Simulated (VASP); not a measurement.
# Pd: RPA pressure from two volumes

Pd, Im-3m (no. 229), 1 atom in the cell. PBE, RPA total energies; PAW potentials Pd_GW (PBE set).

Long-wave limit: left out; k mesh of the exchange step: 8 × 8 × 8; Volumes (share of the given one): 0.97, 1.03.

## Input

INCAR.step1:
```
SYSTEM = Pd
ALGO = Normal
EDIFF = 1E-8
ENCUT = 250
GGA = PE
ISMEAR = 0
KPAR = 4
LASPH = .TRUE.
LCHARG = .FALSE.
LREAL = .FALSE.
LWAVE = .TRUE.
PREC = Accurate
SIGMA = 0.1
```

INCAR.step2:
```
SYSTEM = Pd
AEXX = 1.0
AGGAC = 0.0
ALDAC = 0.0
ALGO = Eigenval
EDIFF = 1E-8
ENCUT = 250
GGA = PE
ISMEAR = 0
KPAR = 4
LASPH = .TRUE.
LCHARG = .FALSE.
LHFCALC = .TRUE.
LREAL = .FALSE.
LWAVE = .FALSE.
NELM = 1
PREC = Accurate
PRECFOCK = Fast
SIGMA = 0.1
```

INCAR.step3:
```
SYSTEM = Pd
ALGO = ACFDT
EDIFF = 1E-8
ENCUT = 250
GGA = PE
ISMEAR = 0
LASPH = .TRUE.
LCHARG = .FALSE.
LREAL = .FALSE.
LWAVE = .FALSE.
NOMEGA = 16
PREC = Accurate
PRECFOCK = Fast
SIGMA = 0.1
```

KPOINTS.step1:
```
k-points
0
Gamma
  8 8 8
```

KPOINTS.step3:
```
Automatic mesh
0
Gamma
  8 8 8
  0 0 0
```

POSCAR.step1:
```
Pd
1.0
   -1.5563982878      1.5563982878      1.5563982878
    1.5563982878     -1.5563982878      1.5563982878
    1.5563982878      1.5563982878     -1.5563982878
Pd
1
Direct
    0.0000000000      0.0000000000      0.0000000000
```

POSCAR.step4:
```
Pd
1.0
   -1.5878491511      1.5878491511      1.5878491511
    1.5878491511     -1.5878491511      1.5878491511
    1.5878491511      1.5878491511     -1.5878491511
Pd
1
Direct
    0.0000000000      0.0000000000      0.0000000000
```

Commands (each step's output is kept before the next begins):
```
cat potpaw_PBE.64/Pd_GW/POTCAR > POTCAR
cp INCAR.step1 INCAR
cp KPOINTS.step1 KPOINTS
cp POSCAR.step1 POSCAR
mpirun -np 4 vasp_std > vasp.out
cp INCAR.step2 INCAR
mpirun -np 4 vasp_std > vasp.out
rm WAVECAR CHG
cp INCAR.step3 INCAR
cp KPOINTS.step3 KPOINTS
mpirun -np 4 vasp_std > vasp.out
rm WAVECAR CHG
cp INCAR.step1 INCAR
cp KPOINTS.step1 KPOINTS
cp POSCAR.step4 POSCAR
mpirun -np 4 vasp_std > vasp.out
cp INCAR.step2 INCAR
mpirun -np 4 vasp_std > vasp.out
rm WAVECAR CHG
cp INCAR.step3 INCAR
cp KPOINTS.step3 KPOINTS
mpirun -np 4 vasp_std > vasp.out
```

## Result

- RPA pressure (GPa): -6.5
- Volumes (Å³/atom): 15.081, 16.014
- Energy, smaller less larger volume (meV/atom): -37.8
- Pressure with exact exchange and no correlation (GPa): 1.9
- Pressure from correlation alone (GPa): -8.4
- Pressure in PBE (GPa): -1.2

The pressure is the energy difference between the two volumes (0.97 and 1.03 of the given one) over their difference.

VASP 6.6.1 took 359 s on 4 cores (Intel Xeon Platinum 8488C (Sapphire Rapids)), a shared host.
